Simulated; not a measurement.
Structure: SnSSe as a Janus 1T monolayer, at its r2SCAN minimum. The sheet's in-plane cell has a = 3.754 Å, b = 3.754 Å (γ = 120.0°), and its outermost atoms lie 3.03 Å apart along the normal. Sn has 3 S at 2.60 Å and 3 Se at 2.69 Å; S has 3 Sn at 2.60 Å; Se has 3 Sn at 2.69 Å.

```cif
data_structure
_symmetry_space_group_name_H-M 'P 1'
_symmetry_Int_Tables_number 1
_cell_length_a 3.7536
_cell_length_b 3.7536
_cell_length_c 29.8765
_cell_angle_alpha 90.000
_cell_angle_beta 90.000
_cell_angle_gamma 120.000
_cell_volume 364.55
loop_
_atom_site_label
_atom_site_type_symbol
_atom_site_fract_x
_atom_site_fract_y
_atom_site_fract_z
_atom_site_occupancy
Sn1 Sn 0.00000 0.00000 0.30294 1
S1 S 0.33333 0.66667 0.35117 1
Se1 Se 0.66667 0.33333 0.24961 1
```
Two periodic directions, a and b.

5 runs of a plane-wave code on this cell differ in the functional (and in the settings that go with it). Levels are in eV from each run's valence top; v1 is the last filled band, c1 the first empty one.

Run A, mean stress -0.6 N/m (compression positive):

| point | v2 | v1 | c1 | c2 |
| --- | --- | --- | --- | --- |
| Γ | 0.00 | 0.00 | 3.26 | 4.84 |
| M | -0.89 | -0.46 | 2.43 | 5.88 |
| K | -1.12 | -0.92 | 3.69 | 7.27 |

Run B, mean stress -0.5 N/m (compression positive):

| point | v2 | v1 | c1 | c2 |
| --- | --- | --- | --- | --- |
| Γ | 0.00 | 0.00 | 2.60 | 4.17 |
| M | -0.86 | -0.44 | 1.75 | 5.19 |
| K | -1.09 | -0.89 | 2.98 | 6.56 |

Run C, mean stress +1.2 N/m (compression positive):

| point | v2 | v1 | c1 | c2 |
| --- | --- | --- | --- | --- |
| Γ | 0.00 | 0.00 | 1.80 | 3.33 |
| M | -0.73 | -0.40 | 1.04 | 4.31 |
| K | -0.93 | -0.79 | 2.16 | 5.60 |

Run D, mean stress 0.0 N/m (compression positive):

| point | v2 | v1 | c1 | c2 |
| --- | --- | --- | --- | --- |
| Γ | 0.00 | 0.00 | 2.23 | 3.87 |
| M | -0.74 | -0.41 | 1.34 | 4.82 |
| K | -0.95 | -0.80 | 2.48 | 6.15 |

Run E, mean stress -1.6 N/m (compression positive):

| point | v2 | v1 | c1 | c2 |
| --- | --- | --- | --- | --- |
| Γ | 0.00 | 0.00 | 1.62 | 3.14 |
| M | -0.73 | -0.40 | 0.89 | 4.14 |
| K | -0.94 | -0.79 | 2.03 | 5.48 |

Q: Match the runs to LDA, PBE, r2SCAN, HSE06, PBE0.

A: A is PBE0, B is HSE06, C is PBE, D is r2SCAN, E is LDA. In order of the gap: LDA 0.89, PBE 1.04, r2SCAN 1.34, HSE06 1.75, PBE0 2.43 eV. The stress vanishes for r2SCAN, which relaxed the cell.

These are computed values for a spin-unpolarised cell that may be hypothetical; none is a measurement.

Spin-orbit coupling is left out, which matters wherever the heavy atoms make up the band edges.

The stress of a hybrid is loosely converged in these runs.

The meshes of the hybrids are coarse, so their gaps aren't converged to the digits shown.
